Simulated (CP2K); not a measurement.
TiO:

```
CELL_PARAMETERS angstrom
3.49211 0.00000 0.00000
1.74605 3.02425 0.00000
1.74605 1.00808 2.85129
ATOMIC_POSITIONS crystal
Ti 0.00000 0.00000 0.00000
O 0.25000 0.25000 0.25000
```

The cell comes from a database or a generator and needn't be the stable form of this composition.

Base run:

| Property | Result |
| --- | --- |
| Program | CP2K 2026.2 |
| Functional | RPBE |
| Potentials or basis | POTENTIAL_UZH Ti GTH-PBE-q12, O GTH-PBE-q6; TZVP-MOLOPT-PBE-GTH basis |
| Density cutoff | 11565 eV |
| k mesh | 9 × 9 × 9 |
| Occupations | fermi-dirac, width 0.05 eV |
| Spin | no spin polarisation |

Its results: band gap on the k mesh none (metal or under the smearing width); pressure -18.2 GPa.

**Question.** The run is repeated on the same cell with these changes: functional from RPBE to HLE16. What comes out?

**Answer.** Band gap on the k mesh none (metal or under the smearing width); pressure -33.9 GPa.

Caveats: the potentials were made for another functional, which shifts forces and pressure; the basis of atomic orbitals isn't converged, which shifts pressures, moduli and gaps; semilocal functionals often make such compounds metallic where correlation or magnetic order opens a gap, which also shifts bond lengths; the potentials were made for a functional far from this one (some runs); the cell as given lies far from equilibrium (some runs).

Wall time of the runs with 2 atoms in the input: RPBE band structure, 60 s; HLE16 band structure, 83 s. They ran on one thread of Arm Neoverse V1. Launch command: `OMP_NUM_THREADS=1 cp2k.psmp -i tio_bands.inp -o tio_bands.out`. This isn't a like-for-like benchmark. The hosts were shared with other jobs.
